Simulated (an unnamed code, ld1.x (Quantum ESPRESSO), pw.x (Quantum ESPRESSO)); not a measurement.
## Al (Z = 13): does the TM potential hold in the solid?

```
Element                 : aluminium
Generator               : ld1.x (Quantum ESPRESSO) 7.5
Type                    : norm-conserving Troullier–Martins (Kleinman–Bylander form)
Functional              : PBEsol
Relativity              : scalar-relativistic
Frozen core             : [Ne]
Valence charge          : 3
Reference configuration : 3s1.5 3p1.5
Partial waves           : 3s (bound): rc 1.70 bohr; 3p (bound): rc 2.50 bohr
Local potential         : all-electron potential smoothed inside 1.30 bohr (lloc = -2)
Core correction         : none
```

Atomic tests: cutoffs needed: 10 Ry and 30 Ry (the cutoffs (Ry, on a coarse ladder) from which the occupation-weighted sum of valence levels, in a spherical-Bessel basis at the reference potential, stays within 10 and 1 mRy of its value at 400 Ry); ghost test: no extra level below or beside the all-electron valence levels (s, p, d, f tested) (spherical-Bessel basis up to 400 Ry, 20 bohr box); largest excitation error: +14 meV (all-electron minus pseudo) for 3s1 3p0, out of 7 test configurations.

Crystal test: bcc Al in pw.x 7.5, no spin, 14³ k-points, Fermi–Dirac smearing 0.01 Ry, cutoffs 40/160 Ry. The reference is all-electron LAPW (unnamed code) with the same functional, mesh and smearing; V0 and B0 come from Birch–Murnaghan fits to the pressures at five volumes. Errors are pseudo minus all-electron; Δ is the rms difference of the E(V) curves that follow from these fits, minima aligned, over ±6 % about the mean V0. Mesh and smearing are coarse, so the numbers serve the comparison and aren't converged zero-temperature values; the lattice is a test structure that the element need not adopt.

All-electron: a0 = 3.215 Å (V0 = 16.61 Å³/atom), B0 = 72.6 GPa.

Q: How far does the potential miss the all-electron equation of state?

A: mean pressure error (GPa): +0.95; a0 (Å): 3.229; a0 error (%): +0.43; B0 error (%): -2.7; Δ (meV/atom): 3.4.

```
V (Å³/atom)  P all-electron (GPa)  P pseudo (GPa)
     15.746                  4.37            5.41
     16.161                  2.13            3.12
     16.575                  0.16            1.11
     16.989                 -1.55           -0.66
     17.404                 -3.06           -2.21
```

Q: At the middle volume, how do free energy and pressure move when the wave cutoff is lowered (ecutrho kept at four times it)?

A:

```csv
cutoff (Ry),shift of F (meV/atom),shift of P (GPa)
18,+30.0,-0.28
24,+12.7,-0.44
32,+0.9,-0.10
```

The run at the middle volume (104 k-points, 6 iterations) took about 3.7 s on one core of a shared host (Neoverse-V2, 96 threads, 742 GiB, load 31).
